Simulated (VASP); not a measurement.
# Ti7N6 in VASP: relaxation of the atoms with PBE

Aim: the relaxation of the atoms of Ti7N6 with PBE.

Everything below comes from runs of VASP 6.6.1. Logs are shortened: lines on timing, memory, paths and dates and some standing lists are left out, and cuts for length are marked.

### 1 Starting point

The cell holds a slab with vacuum, 13 atoms: a = 2.998 Å, b = 2.998 Å, c = 28.688 Å, α = 90.00°, β = 90.00°, γ = 120.00°.

The cell was built by a generator and needn't be a form met in nature.

### 2 Relaxation of the atoms, PBE

INCAR reads:

```
PREC = Accurate
ENCUT = 520
EDIFF = 1E-7
ISMEAR = 1
SIGMA = 0.1
LREAL = F
LASPH = T
NELM = 80
ALGO = Normal
ISIF = 2
LWAVE = F
LCHARG = F
GGA = PE
IBRION = 2
NSW = 40
EDIFFG = -0.01
```

KPOINTS reads:

```
Automatic mesh
0
Gamma
  17 17 1
```

POSCAR reads:

```
Ti7N6
1.0
    2.9981327522      0.0000000000      0.0000000000
   -1.4990663761      2.5964591274      0.0000000000
    0.0000000000      0.0000000000     28.6877908482
Ti N
7 6
Direct
    0.0000000000      0.0000000000      0.2440062407
    0.3333333333      0.6666666667      0.3293374938
    0.6666666667      0.3333333333      0.4146687469
    0.0000000000      0.0000000000      0.5000000000
    0.3333333333      0.6666666667      0.5853312531
    0.6666666667      0.3333333333      0.6706625062
    0.0000000000      0.0000000000      0.7559937593
    0.6666666667      0.3333333333      0.2866718673
    0.0000000000      0.0000000000      0.3720031204
    0.3333333333      0.6666666667      0.4573343735
    0.6666666667      0.3333333333      0.5426656265
    0.0000000000      0.0000000000      0.6279968796
    0.3333333333      0.6666666667      0.7133281327
```

Potentials or basis: VASP PAW PBE potentials, release 64 (Ti_sv, N).

On the command line:

```bash
$ cat potpaw_PBE.64/Ti_sv/POTCAR potpaw_PBE.64/N/POTCAR > POTCAR
$ mpirun -np 1 vasp_std > vasp.out
```

OUTCAR:

```text
PREC = Accurate
   ENCUT = 520
   EDIFF = 1E-7
   ISMEAR = 1
   LREAL = F
   LASPH = T
   NELM = 80
   ISIF = 2
   GGA = PE
   IBRION = 2
   NSW = 40
   EDIFFG = -0.01

 ion  position               nearest neighbor table
   1  0.000  0.000  0.244-   8 2.12   8 2.12   8 2.12
   2  0.333  0.667  0.329-   8 2.12   8 2.12   8 2.12   9 2.12   9 2.12   9 2.12
   3  0.667  0.333  0.415-   9 2.12   9 2.12   9 2.12  10 2.12  10 2.12  10 2.12
   4  0.000  0.000  0.500-  10 2.12  11 2.12  11 2.12  10 2.12  11 2.12  10 2.12
   5  0.333  0.667  0.585-  12 2.12  12 2.12  12 2.12  11 2.12  11 2.12  11 2.12
   6  0.667  0.333  0.671-  13 2.12  13 2.12  13 2.12  12 2.12  12 2.12  12 2.12
   7  0.000  0.000  0.756-  13 2.12  13 2.12  13 2.12
   8  0.667  0.333  0.287-   2 2.12   2 2.12   2 2.12   1 2.12   1 2.12   1 2.12
   9  0.000  0.000  0.372-   3 2.12   3 2.12   3 2.12   2 2.12   2 2.12   2 2.12
  10  0.333  0.667  0.457-   4 2.12   4 2.12   4 2.12   3 2.12   3 2.12   3 2.12
  11  0.667  0.333  0.543-   4 2.12   4 2.12   4 2.12   5 2.12   5 2.12   5 2.12
  12  0.000  0.000  0.628-   5 2.12   5 2.12   5 2.12   6 2.12   6 2.12   6 2.12
  13  0.333  0.667  0.713-   6 2.12   6 2.12   6 2.12   7 2.12   7 2.12   7 2.12

  LATTYP: Found a hexagonal cell.
 ALAT       =     2.9981327522
 C/A-ratio  =     9.5685525690

  Lattice vectors:

 A1 = (   2.9981327522,   0.0000000000,   0.0000000000)
 A2 = (  -1.4990663761,   2.5964591274,   0.0000000000)
 A3 = (   0.0000000000,   0.0000000000,  28.6877908482)

Analysis of symmetry for initial positions (statically):
=====================================================================
 Subroutine PRICEL returns:
 Original cell was already a primitive cell.

 Routine SETGRP: Setting up the symmetry group for a
 hexagonal supercell.

 Subroutine GETGRP returns: Found 12 space group operations
 (whereof 12 operations were pure point group operations)
 out of a pool of 24 trial point group operations.

The static configuration has the point symmetry D_3d.

Analysis of symmetry for dynamics (positions and initial velocities):
=====================================================================
 Subroutine PRICEL returns:
 Original cell was already a primitive cell.

 Routine SETGRP: Setting up the symmetry group for a
 hexagonal supercell.

 Subroutine GETGRP returns: Found 12 space group operations
 (whereof 12 operations were pure point group operations)
 out of a pool of 24 trial point group operations.

The dynamic configuration has the point symmetry D_3d.

 Subroutine INISYM returns: Found 12 space group operations
 (whereof 12 operations are pure point group operations),
 and found     1 'primitive' translations

[... 130 lines left out ...]
   EFERMI =   0.00;   METHOD = LEGACY
   ISMEAR =     1;   SIGMA  =   0.10  broadening in eV -4-tet -1-fermi 0-gaus
   EFERMI_NEDOS =   21; number of points for ismear=-14 and -15
   IALGO  =     38    algorithm
   IMIX   =      4    mixing-type and parameters
     AMIX     =   0.40;   BMIX     =  1.00
     AMIX_MAG =   1.60;   BMIX_MAG =  1.00
  volume/ion in A,a.u.               =      17.18       115.93
  Fermi-wavevector in a.u.,A,eV,Ry     =   1.308378  2.472476 23.291181  1.711853
  Thomas-Fermi vector in A             =   2.439049
   LORBIT       =      0    0 simple, 1 ext, 2 COOP (PROOUT), +10 PAW based schemes
   GGA     = PE    functional components
   LHFCALC =     F    Hartree Fock is set to
   AEXX    =    0.0000 exact exchange contribution
   IVDW    =     0    specifies the selected vdW correction
   LEPSILON=     F    determine dielectric tensor
   LRPA    =     F    only Hartree local field effects (RPA)
 conjugate gradient relaxation of ions
 non-spin polarized calculation
 Methfessel and Paxton  Order N= 1 SIGMA  =   0.10
  energy-cutoff  :      520.00
  volume of cell :      223.32
 maximum number of plane-waves:      6097
 NGX is ok and might be reduce to    24
   NGX = 11   NGY = 11   NGZ =107

--------------------------------------- Ionic step        1  -------------------------------------------

 number of electron     114.0000031 magnetization

 Free energy of the ion-electron system (eV)
  ---------------------------------------------------
  ext. energy  EPLUGINS =         0.00000000
  ---------------------------------------------------
  free energy    TOTEN  =      -123.77961206 eV

  energy without entropy =     -123.77262918  energy(sigma->0) =     -123.77728443

------------------------ aborting loop because EDIFF is reached ----------------------------------------

  FORCE on cell =-STRESS in cart. coord.  units (eV):
  Direction    XX          YY          ZZ          XY          YZ          ZX
  --------------------------------------------------------------------------------------
  -------------------------------------------------------------------------------------
  Total       -1.3631219     -1.3631219     -2.1858992     -0.0000000      0.0000000      0.0000000
  in kB       -9.7794817     -9.7794817    -15.6823539     -0.0000000      0.0000000      0.0000000
  external PRESSURE =     -11.7471058 kB  Pullay stress =       0.0000000 kB
[... 316 lines left out ...]
--------------------------------------- Ionic step        8  -------------------------------------------

 number of electron     114.0000037 magnetization

 Free energy of the ion-electron system (eV)
  ---------------------------------------------------
  ext. energy  EPLUGINS =         0.00000000
  ---------------------------------------------------
  free energy    TOTEN  =      -123.95854324 eV

  energy without entropy =     -123.95426950  energy(sigma->0) =     -123.95711866

 E-fermi :   4.6977     XC(G=0):  -8.2702

 val. band max:        4.6957958751   @ k =   0.4118  -0.0000   0.0000
 cond. band min:       4.6989408088   @ k =   0.2353   0.2353   0.0000
 fundamental gap:      0.0031449338
 Fermi energy:         4.6976883533

 k-point     1 :       0.0000    0.0000    0.0000
  band No.  band energies     occupation
      1     -53.2276      2.00000
      2     -53.2191      2.00000
      3     -53.0739      2.00000
      4     -52.9165      2.00000
      5     -52.9164      2.00000
      6     -52.4762      2.00000
[... 1693 lines left out ...]
     67       6.3940     -0.00000
     68       6.4942     -0.00000

 [... further k-points ...]

------------------------ aborting loop because EDIFF is reached ----------------------------------------

  FORCE on cell =-STRESS in cart. coord.  units (eV):
  Direction    XX          YY          ZZ          XY          YZ          ZX
  --------------------------------------------------------------------------------------
  -------------------------------------------------------------------------------------
  Total        0.3601251      0.3601251      0.0952455     -0.0000000      0.0000000      0.0000000
  in kB        2.5836553      2.5836553      0.6833225     -0.0000000      0.0000000      0.0000000
  external PRESSURE =       1.9502110 kB  Pullay stress =       0.0000000 kB
[... 28 lines left out ...]
  FREE ENERGIE OF THE ION-ELECTRON SYSTEM (eV)
  ---------------------------------------------------
  free  energy   TOTEN  =      -123.9585432354 eV

  energy  without entropy=     -123.9542695035  energy(sigma->0) =     -123.95711866

 reached required accuracy - stopping structural energy minimisation
```

Run time: 54 min. Hardware: 1 thread of Intel Xeon 6975P-C (Granite Rapids), shared host; peak memory 0.62 GiB.

Results:

| Quantity | Value |
| --- | --- |
| Free energy | -123.9585 eV |
| Energy gained by relaxing | 13.8 meV/atom |
| Ionic steps | 8 |
| Largest force after relaxing | 0.006 eV/Å |
| Band gap on the k mesh | none (metal or under the smearing width) |

Forces on the atoms (eV/Å):
```
Ti   0.000  0.000 -0.005
Ti   0.000  0.000 -0.003
Ti   0.000  0.000 -0.004
Ti   0.000  0.000  0.000
Ti   0.000  0.000  0.004
Ti   0.000  0.000  0.003
Ti   0.000  0.000  0.005
N    0.000  0.000 -0.005
N    0.000  0.000 -0.006
N    0.000  0.000  0.004
N    0.000  0.000 -0.004
N    0.000  0.000  0.006
N    0.000  0.000  0.005
```

Step by step:
| step | energy change (eV) | largest force (eV/Å) | pressure (GPa) |
| --- | --- | --- | --- |
| 1 | 0.0000 | 1.1983 | -1.17 |
| 2 | -0.1674 | 0.2734 | -0.19 |
| 3 | -0.1704 | 0.2066 | -0.01 |
| 4 | -0.1779 | 0.0788 | 0.14 |
| 5 | -0.1783 | 0.0503 | 0.18 |
| 6 | -0.1788 | 0.0208 | 0.18 |
| 7 | -0.1789 | 0.0234 | 0.18 |
| 8 | -0.1789 | 0.0062 | 0.20 |

Final structure:
```xyz
13
Lattice="2.9981 0.0000 0.0000 -1.4991 2.5965 0.0000 0.0000 0.0000 28.6878" Properties=species:S:1:pos:R:3 pbc="T T T"
Ti   -1.4991    2.5965    7.0774
Ti    0.0000    1.7310    9.4119
Ti    1.4991    0.8655   11.9039
Ti   -1.4991    2.5965   14.3439
Ti    0.0000    1.7310   16.7839
Ti    1.4991    0.8655   19.2758
Ti    0.0000    0.0000   21.6104
N     1.4991    0.8655    8.1714
N    -1.4991    2.5965   10.6657
N     0.0000    1.7310   13.1045
N     1.4991    0.8655   15.5833
N    -1.4991    2.5965   18.0221
N     0.0000    1.7310   20.5164
```
